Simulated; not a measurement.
input.yaml:

```yaml
crystal:
  lattice:
    - [4.1778951328, 0.0, 0.0]
    - [0.0, 4.1778951328, 0.0]
    - [0.0, 0.0, 4.1778951328]
  atoms:
    - { symbol: Sc, position: [0.0, 0.0, 0.0] }
    - { symbol: Ga, position: [0.0, 0.5, 0.5] }
    - { symbol: Ga, position: [0.5, 0.5, 0.0] }
    - { symbol: Ga, position: [0.5, 0.0, 0.5] }
basis:
  ecutwfc: 420
  ecutrho_ratio: 4
kpoints:
  mp_grid: { grid: [8, 8, 8] }
hamiltonian:
  xc: pbe
scf:
  occupations: { method: gaussian, width: 0.05 }
output:
  forces: true
  stress: true
  eigenvalues: true
  populations: true
  write_density: true
  write_potential: true
  elf: true
  volumetric_format: npy
magnetization:
  noncollinear: true
  spin_orbit: true
```

Launched as:
```sh
dft run input.yaml --threads 4 --pin off --max-ram 7168MiB --backend cpu --events-out ev --progress --plain --runs-dir out
```

The start was a prototype's sites filled with these elements; the Crystallography Open Database holds the compound in this structure.

Question: Predict the main results.

Answer: Pressure -2.7 GPa, gap on the mesh zero (metallic) (PBE+SOC).

Output, machine lines left out:

```
Pseudopotentials: kind: paw_fr
Pseudopotential: Sc, paw_fr, valence charge 11, recommended cutoff 420 eV (normal), Sc.paw#standard-fr
Pseudopotential: Ga, paw_fr, valence charge 13, recommended cutoff 420 eV (normal), Ga.paw#standard-fr
Crystal: 4 atoms, lattice volume = 72.924 Å³
Basis set: ecut = 420 eV, 1365 PW (Γ), exchange–correlation on 60×60×60 points (8 copies of the dense FFT grid, shifted against one another)
Bands: 60, of which v1, the nominal top of the filled ones, is band 50 counted from 1 (49 counted from 0)
Symmetry: 48 space group operations + 48 with time reversal
Magnetic group: BNS 221.93 (UNI 1595), of the structure as read, at distance tolerance 4.2e-5 Å
k-points: 35 of 512
Projection manifold: j_resolved (fully-relativistic pseudo-atomic orbitals)
Initial density: superposition of atomic densities (chi_scale 0.1, normalization cell, long waves kept (reshape's long-wave potential 0.00 eV rms))
Initial wavefunctions: pseudopotential atomic-orbital guess
Functional: x = pbe(κ = 0.804, μ = 0.21951), c = pbe(β = 0.06672)
```

SCF trace (energy estimate counted from the last row):
| iteration | ΔE (eV) | density residual (eV) | M (μB) |
| --- | --- | --- | --- |
| 1 | -0.881 | 4.15e0 | 0.00e0 |
| 2 | -0.188 | 6.32e-1 | 0.00e0 |
| 3 | -0.054 | 1.84e-1 | 0.00e0 |
| 4 | -5.7e-04 | 7.05e-3 | 0.00e0 |
| 5 | -5.5e-04 | 1.15e-3 | 0.00e0 |
| 6 | -6.1e-05 | 3.41e-4 | 0.00e0 |
| 7 | 2.0e-06 | 1.63e-5 | 0.00e0 |
| 8 | 0.000 | 6.97e-7 | 0.00e0 |
| 9 | 0.000 | 5.22e-8 | 0.00e0 |

```
SCF 1 converged in 9 iterations: F = -13487.130511 eV  dr2 = 5.22e-8
SCF converged after 9 iterations
Magnetization: |M| = 0.0000 μB,  M = (+0.0000, +0.0000, +0.0000) μB
Absolute magnetization: 0.0000 μB (∫|m|)
  site 0: m = (+0.0000, +0.0000, +0.0000) μB, |m| = 0.0000 μB  (R = 1.22 Å)
  site 1: m = (+0.0000, +0.0000, +0.0000) μB, |m| = 0.0000 μB  (R = 1.22 Å)
  site 2: m = (+0.0000, +0.0000, +0.0000) μB, |m| = 0.0000 μB  (R = 1.22 Å)
  site 3: m = (+0.0000, +0.0000, +0.0000) μB, |m| = 0.0000 μB  (R = 1.22 Å)
Free energy (F): -13487.130511 eV
E sigma→0 (E₀):  -13487.129821 eV
Entropy (-TS):   -0.001380 eV (-0.345 meV/atom)
Fermi energy:    10.985477 eV
--- Forces (eV/Å), atoms counted from 1 ---
  atom   1  Sc     0.00000000     0.00000000     0.00000000
  atom   2  Ga     0.00000000     0.00000000     0.00000000
  atom   3  Ga     0.00000000     0.00000000     0.00000000
  atom   4  Ga     0.00000000     0.00000000     0.00000000
--- Stress (GPa, compression-positive) ---
       -2.714038       0.000000       0.000000
        0.000000      -2.714038       0.000000
        0.000000       0.000000      -2.714038
  P = ⅓ Tr σ = -2.7140 GPa (-27.140 kbar)
--- Löwdin populations: 4 sites ---
  site symbol       q [e]
     0     Sc     10.2805
     1     Ga     13.2169
     2     Ga     13.2169
     3     Ga     13.2169
```

Run time: 13 s on 4 threads of Arm Neoverse V1, on a shared host, peak memory 0.81 GiB.
